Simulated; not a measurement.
**Stability checks on a candidate for TlI**

It was reached by relaxing an invented guess, and it needn't be the stable form of this composition.

Theory: DFT PBE, scalar-relativistic, plane waves, PAW. Settings of the last relaxation (2-atom cell): 420 eV, 6×6×6 k points, Gaussian smearing of 0.02 eV, no spin polarisation.

Space group P-6m2 (No. 187). a = 4.829 Å, b = 4.829 Å, c = 4.480 Å, α = 90.00°, β = 90.00°, γ = 120.00°
```json
{"atom": "Tl", "site": "1a", "symmetry": "-6m2", "x": "0.0000", "y": "0.0000", "z": "0.0000"}
{"atom": "I", "site": "1d", "symmetry": "-6m2", "x": "0.3333", "y": "0.6667", "z": "0.5000"}
```

Energies over the elements count from the elements' standard structures at the same level, with no fitted energy shifts.

Task: These tests were run: energy against the elements; random kick, then relaxation without symmetry; phonons on a 2×2×2 q mesh. What do they show?

Result:

```tsv
test	result
energy against the elements	−0.652 eV/atom
random kick, then relaxation without symmetry	returns
phonons on a 2×2×2 q mesh	no imaginary mode on the mesh
```

It fails none of these tests. Whether a mixture of other phases lies lower isn't tested here.

Spin–orbit coupling, which can matter for I and Tl, is left out. The reference form of I is held partly by dispersion forces, which this level lacks. The kick test ran on a coarse mesh. The run for the phonons used a 6×6×6 k mesh.

Wall-clock times, where recorded: PBE single point (2 atoms), 3.7 s; PBE phonon run, 4.2 min; PBE cell relaxation (2 runs, 2 atoms), 11 s to 9.5 min each. They ran on one thread of Arm Neoverse V1. Launch command: `dft run input.yaml --threads 1 --pin off --max-ram 2560MiB --backend cpu --events-out ev --progress --plain --runs-dir out`. Each time covers all that its run computed. The hosts were shared, so the times are rough. The program was a development build.
